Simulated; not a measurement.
**ThIr₅ (CaCu5-type structure)**

Computed with an electronic-structure code (plane waves, PAW, 420 eV cutoff): PBE, scalar-relativistic, no spin polarisation, Γ-centred 6×6×8 mesh, 0.05 eV Gaussian smearing; PAW files: the program's generated set soft_2.

```
Th Ir
1.0
     5.32962    0.00000    0.00000
    -2.66481    4.61558    0.00000
     0.00000    0.00000    4.36734
Th Ir
1 5
Direct
  0.00000 0.00000 0.00000
  0.33333 0.66667 0.00000
  0.66667 0.33333 0.00000
  0.50000 0.00000 0.50000
  0.50000 0.50000 0.50000
  0.00000 0.50000 0.50000
```

The start was a prototype's sites filled with these elements; the Crystallography Open Database holds the compound in this structure.

The run above is the reference. The same cell was run again with other input settings; several of them aren't fit for production, so the rows show the settings' effect and aren't properties of the material.

```tsv
keys changed	outcome	ΔE (meV/atom)	P (GPa)	gap on the mesh (eV)	cell moment (μB)	largest force component (eV/Å)	SCF iterations	rough core-seconds	new warnings
none (reference)	converged	0.0	0.0	metal	–	0.000	–	–	–
kpoints.mp_grid.grid: [6, 6, 8] → [5, 5, 6]; scf.occupations.width: 0.05 → null; scf.occupations.method: "gaussian" → "tetrahedron_uncorrected"	converged	8.5	0.1	metal	–	0.000	8	9	band table not solved further
hamiltonian.dispersion: "d3bjatm"; scf.occupations.width: 0.05 → null; scf.occupations.method: "gaussian" → "tetrahedron"	converged	–	-4.7	metal	–	0.000	8	14	band table not solved further; tetrahedron derivatives may miss energy slope
scf.occupations.width: 0.05 → null; scf.occupations.method: "gaussian" → "tetrahedron"; scf.lower_state_search: "standard"	converged	-0.9	0.0	metal	–	0.000	8	14	band table not solved further; tetrahedron derivatives may miss energy slope
scf.convergence.dr2_threshold: 1e-09; kpoints.mp_grid.grid: [6, 6, 8] → [9, 9, 12]; basis.ecutrho_ratio: 4 → 8	converged	-3.2	0.0	metal	–	0.000	8	50	stress scf threshold loose
scf.lower_state_search: "standard"; scf.eigensolver.kind: "davidson"	converged	0.0	0.0	metal	–	0.000	7	22	–
scf.lower_state_search: "light"	converged	0.0	0.0	metal	–	0.000	7	21	–
```

ΔE is the energy with the smearing extrapolated to zero. It is left out where the change alters the Hamiltonian or the spin treatment. The varied runs start from atomic densities (corrected by the program's trained start where that serves), with the default search for lower states unless a row changes it.

**Question.** What happens with these changes: hamiltonian.hubbard: {"sites": [{"species": "Ir", "l": "d", "u_eff": 8.0}], "double_counting": "fll"}; hamiltonian.pseudopotentials: {"kind": "nc", "accuracy": "standard"}?

**Answer.** outcome converged, P (GPa) 4.5, gap on the mesh (eV) metal, largest force component (eV/Å) 0.000, SCF iterations 11, rough core-seconds 23, new warnings cutoff below recommended; filled band counts differ across k points.

Other pseudopotential files need their own cutoff; where it is too low, pressure and moments show the cutoff and not the files.

The pair part of a dispersion correction pulls inward (a three-body part mostly pushes out), and in metals and ionic crystals with large ions it often overbinds.

2 further runs (cut off, refused for memory, with changed atoms or starts, or in doubt) are left out.

Of the reference: These numbers lack spin–orbit coupling.

Hardware for the timed runs behind this: 4 threads of AMD EPYC 7R43 (Zen 3). The hosts were shared, and the program was a development build.
